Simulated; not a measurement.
## Nb started on a Mg site in zincblende MgS, 64 atoms, charge +1

Theory: DFT, PBEsol, PAW, plane waves.

Command:

```sh
dft run in.yaml --threads 8 --pin off --max-ram 118750MiB --runs-dir r --events-out ev --progress --plain --backend cuda --devices 0, --max-vram 170GiB
```

The input less its lattice and atoms (starting moments on atoms near the defect: 2 μB in all):

```yaml
crystal:
  symmetry: { detect: false }
kpoints:
  mp_grid: { grid: [1, 1, 1], shift: [0.25, 0.25, 0.25] }
hamiltonian:
  xc: pbesol
total_charge: 1
magnetization:
  spin_polarized: true
scf:
  occupations: { method: fermi_dirac, width: 0.01 }
relax:
  f_tol: 0.03
  max_steps: 80
  escape_saddle: false
  adjacent_minimum: "off"
output:
  forces: true
  eigenvalues: true
  populations: true
  charged_corrections: { epsilon: 8 }
```

Start:

```
Mg Nb S
1.0
    11.30307    0.00000    0.00000
     0.00000   11.30307    0.00000
     0.00000    0.00000   11.30307
Mg Nb S
31 1 32
Cartesian
  11.2981 0.0159 11.3025
  11.3013 11.2783 5.6368
  0.0080 5.6714 0.0012
  0.0206 5.6438 5.6455
  5.6270 0.0051 0.0162
  5.6460 11.3027 5.6273
  5.6416 5.6582 11.2999
  2.8046 2.8257 11.3027
  2.8355 2.8283 5.6400
  2.8297 8.4819 0.0088
  2.8261 8.4676 5.6622
  8.4652 2.8106 11.2797
  8.4483 2.8115 5.6605
  8.4705 8.4930 0.0305
  8.4349 8.4752 5.6539
  2.8161 0.0283 2.8092
  2.8052 0.0007 8.4599
  2.8354 5.6645 2.8421
  2.8546 5.6369 8.4557
  8.4953 11.2772 2.8422
  8.4395 11.2805 8.4874
  8.5152 5.6657 2.8246
  8.4888 5.6359 8.5111
  0.0014 2.8188 2.8160
  11.2689 2.8318 8.4808
  11.2898 8.4621 2.8142
  11.2991 8.4713 8.4851
  5.6416 2.8048 2.8375
  5.6476 2.8355 8.4654
  5.6210 8.4841 2.8449
  5.6282 8.4778 8.4820
  5.6570 5.6713 5.6127
  1.4172 1.4368 1.4225
  1.4269 1.4175 7.0620
  1.4075 7.1200 1.4238
  1.3986 7.0735 7.0387
  7.0648 1.4057 1.4140
  7.0705 1.4028 7.0640
  7.0709 7.0501 1.4170
  7.0485 7.0635 7.0881
  4.2367 4.2481 1.3996
  4.2150 4.2181 7.0626
  4.2473 9.8737 1.3849
  4.2403 9.8647 7.0580
  9.8753 4.2543 1.4351
  9.9084 4.2421 7.0605
  9.8927 9.8630 1.3979
  9.8903 9.8587 7.0718
  4.2296 1.4386 4.2388
  4.2378 1.3904 9.8901
  4.2180 7.0533 4.2159
  4.2369 7.0694 9.9053
  9.8936 1.3764 4.2334
  9.8662 1.4349 9.8917
  9.8946 7.0486 4.2726
  9.8806 7.0822 9.8676
  1.4478 4.2442 4.2396
  1.3726 4.2212 9.8955
  1.3901 9.9123 4.2208
  1.3867 9.8741 9.9045
  7.0731 4.2422 4.2557
  7.0603 4.2709 9.8956
  7.0713 9.9323 4.2606
  7.0543 9.8868 9.8876
```

Steps:

```
 step  energy less the first (eV)  largest force component (eV/Å)
start                       0.000                           0.742
    1                      -0.395                           0.231
    2                      -0.448                           0.024
    3                      -0.448                           0.025
```

A structure on the way, about -0.40 eV from the start:

```xyz
64
Lattice="11.3031 0.0000 0.0000 0.0000 11.3031 0.0000 0.0000 0.0000 11.3031" Properties=species:S:1:pos:R:3 pbc="T T T"
Mg   11.2975   11.3013   11.2965
Mg   11.3007   11.2927    5.6418
Mg    0.0081    5.6584   11.2993
Mg    0.0018    5.6537    5.6520
Mg    5.6376    0.0078    0.0054
Mg    5.6497   11.2992    5.6417
Mg    5.6490    5.6559    0.0013
Mg    2.8125    2.8293   11.3030
Mg    2.8101    2.8142    5.6350
Mg    2.8185    8.4838    0.0017
Mg    2.7980    8.4923    5.6803
Mg    8.4716    2.8112   11.2870
Mg    8.4780    2.7998    5.6761
Mg    8.4702    8.4868    0.0190
Mg    8.4775    8.4931    5.6480
Mg    2.8077    0.0164    2.8163
Mg    2.8105    0.0044    8.4671
Mg    2.8122    5.6370    2.8213
Mg    2.8235    5.6586    8.4811
Mg    8.4866   11.2896    2.8370
Mg    8.4590   11.2931    8.4858
Mg    8.5175    5.6712    2.7992
Mg    8.5004    5.6265    8.5108
Mg    0.0027    2.8196    2.8142
Mg   11.2808    2.8295    8.4779
Mg   11.2956    8.4707    2.8161
Mg   11.2974    8.4778    8.4863
Mg    5.6267    2.7943    2.8061
Mg    5.6597    2.8179    8.4880
Mg    5.6488    8.4994    2.8120
Mg    5.6216    8.4920    8.4985
Nb    5.6429    5.6443    5.6481
S     1.4113    1.4211    1.4087
S     1.4162    1.4180    7.0653
S     1.4147    7.0833    1.4241
S     1.4095    7.0623    7.0579
S     7.0674    1.4095    1.4173
S     7.0582    1.4127    7.0655
S     7.0607    7.0588    1.4267
S     7.0228    7.0354    7.0448
S     4.2408    4.2484    1.4093
S     4.2502    4.2581    7.0415
S     4.2345    9.8895    1.4043
S     4.2413    9.8768    7.0567
S     9.8854    4.2384    1.4179
S     9.8903    4.2415    7.0562
S     9.8833    9.8783    1.4098
S     9.8890    9.8836    7.0733
S     4.2366    1.4223    4.2426
S     4.2331    1.4103    9.8873
S     4.2470    7.0415    4.2474
S     4.2342    7.0603    9.8973
S     9.8878    1.4076    4.2337
S     9.8796    1.4208    9.8906
S     9.8818    7.0584    4.2536
S     9.8814    7.0711    9.8831
S     1.4211    4.2457    4.2447
S     1.4014    4.2322    9.8851
S     1.4072    9.8970    4.2303
S     1.4051    9.8877    9.8886
S     7.0440    4.2577    4.2704
S     7.0568    4.2538    9.8882
S     7.0598    9.8979    4.2514
S     7.0595    9.8881    9.8870
```

End:

```
Mg Nb S
1.0
    11.30307    0.00000    0.00000
     0.00000   11.30307    0.00000
     0.00000    0.00000   11.30307
Mg Nb S
31 1 32
Direct
  0.99953 0.99997 0.99984
  0.99932 0.99986 0.50000
  0.99962 0.50014 0.99983
  0.99952 0.50003 0.50016
  0.49949 0.00005 0.99985
  0.49959 0.99992 0.49995
  0.49966 0.50001 0.00034
  0.24917 0.24975 0.99999
  0.24690 0.24741 0.49743
  0.24900 0.75044 0.00003
  0.24701 0.75248 0.50275
  0.74985 0.24947 0.99995
  0.75214 0.24727 0.50261
  0.74979 0.75038 0.00010
  0.75199 0.75234 0.49770
  0.24899 0.00015 0.24972
  0.24914 0.00000 0.75013
  0.24705 0.49727 0.24749
  0.24739 0.50273 0.75258
  0.74995 0.99976 0.24962
  0.74964 0.99996 0.75044
  0.75256 0.50282 0.24732
  0.75216 0.49727 0.75265
  0.99977 0.24962 0.24952
  0.99943 0.24962 0.75031
  0.99952 0.75027 0.24967
  0.99960 0.75041 0.75044
  0.49689 0.24718 0.24733
  0.50224 0.24755 0.75259
  0.50213 0.75276 0.24757
  0.49672 0.75232 0.75253
  0.49980 0.49963 0.49939
  0.12466 0.12507 0.12497
  0.12463 0.12516 0.62518
  0.12479 0.62515 0.12529
  0.12443 0.62479 0.62505
  0.62480 0.12508 0.12523
  0.62428 0.12485 0.62486
  0.62443 0.62492 0.12511
  0.62240 0.62272 0.62309
  0.37483 0.37509 0.12490
  0.37664 0.37707 0.62305
  0.37426 0.87503 0.12523
  0.37485 0.87526 0.62482
  0.87455 0.37474 0.12505
  0.87470 0.37519 0.62481
  0.87462 0.87492 0.12506
  0.87422 0.87481 0.62538
  0.37473 0.12480 0.37532
  0.37427 0.12530 0.87475
  0.37645 0.62311 0.37690
  0.37486 0.62489 0.87567
  0.87442 0.12521 0.37467
  0.87441 0.12506 0.87492
  0.87482 0.62492 0.37549
  0.87431 0.62533 0.87482
  0.12432 0.37520 0.37528
  0.12482 0.37486 0.87471
  0.12476 0.87477 0.37493
  0.12472 0.87506 0.87490
  0.62304 0.37663 0.37657
  0.62441 0.37529 0.87541
  0.62455 0.87519 0.37544
  0.62462 0.87464 0.87477
```

Self-consistency was reached.

Time: 5.5 s of wall time on one NVIDIA GB200 with 8 processor threads, on a host shared with other runs; peak host memory 2.1 GiB.

(1) How much energy did the relaxation gain, and which atom moved most?

The moment started at 2 μB and ended at 2.0 μB; no other spin state is shown. The one k point has no symmetry partners, which can distort the end along one axis.

Answers

(1) 0.45 eV in 3 steps, from a start with small random displacements; atom 19 (Mg) moved 0.09 Å, the median atom 0.03 Å (drift of the whole cell removed).
